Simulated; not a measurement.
Theory: DFT PBE, scalar-relativistic, plane waves, PAW. Settings: cutoff 420 eV, Γ-centred meshes spaced at most about 0.3 Å⁻¹, and about 0.25 Å⁻¹ or finer for metals (2π included), Gaussian smearing. Spin is collinear in cells that carry moments; the others ran without spin or lost their moments.

Each guess is relaxed in cell and atoms at zero pressure, on a coarse mesh first where it starts far from rest and then on a converged one. The steps can't lower the symmetry of the start, but it can rise. Energies are static (0 K, no zero-point motion).

Two unrelaxed guesses for Al₃SiNO:

A.

Space group P-6m2 (No. 187). a = 5.070 Å, b = 5.070 Å, c = 3.803 Å, α = 90.00°, β = 90.00°, γ = 120.00°
```
atom  site  symmetry       x       y       z
  Al    3k       mm2  0.5005  0.0010  0.5000
  Si    1e      -6m2  0.6667  0.3333  0.0000
   N    1c      -6m2  0.3333  0.6667  0.0000
   O    1a      -6m2  0.0000  0.0000  0.0000
```

B.

Space group P2/m (No. 10). a = 4.810 Å, b = 3.921 Å, c = 4.915 Å, α = 90.00°, β = 118.58°, γ = 90.00°
```json
{"atom": "Al", "site": "2m", "symmetry": "m", "x": "0.3263", "y": "0.0000", "z": "0.6518"}
{"atom": "Al", "site": "1h", "symmetry": "2/m", "x": "0.5000", "y": "0.5000", "z": "0.5000"}
{"atom": "Si", "site": "1e", "symmetry": "2/m", "x": "0.5000", "y": "0.5000", "z": "0.0000"}
{"atom": "N", "site": "1a", "symmetry": "2/m", "x": "0.0000", "y": "0.0000", "z": "0.0000"}
{"atom": "O", "site": "1f", "symmetry": "2/m", "x": "0.0000", "y": "0.5000", "z": "0.5000"}
```

**Question.** Where do they end, and which end is lower?

**Answer.** B ends lower, by 0.63 eV/atom. A: P-6m2 at 14.1 Å³/atom → P-6m2 at 15.1 Å³/atom; B: P2/m at 13.6 Å³/atom → Pmmm at 14.8 Å³/atom. The shortest distance is 2.09 Å (Al–N) in the end of A and 1.66 Å (Al–O) in the end of B. End of A. Conventional cell: a = 6.082 Å, c = 2.829 Å. Al has 2 N at 2.09 Å and 2 Si at 2.42 Å; Si is surrounded by 6 Al at 2.42 Å and 2 Si at 2.83 Å; around N lie 6 Al at 2.09 Å; around O lie 2 O at 2.83 Å (long against covalent radii, as for large ions). End of B. Conventional cell: a = 3.323 Å, b = 5.088 Å, c = 5.251 Å. Al on a site of symmetry mm2 is surrounded by 2 N at 2.07 Å, 1 Al at 2.46 Å, 3 Al at 2.79–2.90 Å and 2 Si at 2.83 Å; Si has 2 Al at 2.63 Å, 4 Al at 2.83 Å, 4 N at 3.04 Å, 4 O at 3.11 Å and 2 Si at 3.32 Å; around N lie 4 Al at 2.07 Å and 4 Si at 3.04 Å; around O lie 2 Al at 1.66 Å and 4 Si at 3.11 Å; 1 more site not described.

Ends held by symmetry can be saddle points. Neither end is the lowest form computed: that has space group P2/m (No. 10) and lies 0.44 eV/atom below the better end. Another magnetic order may lie lower. Some types were kept out of the candidates beforehand, so the set may lack a known form.
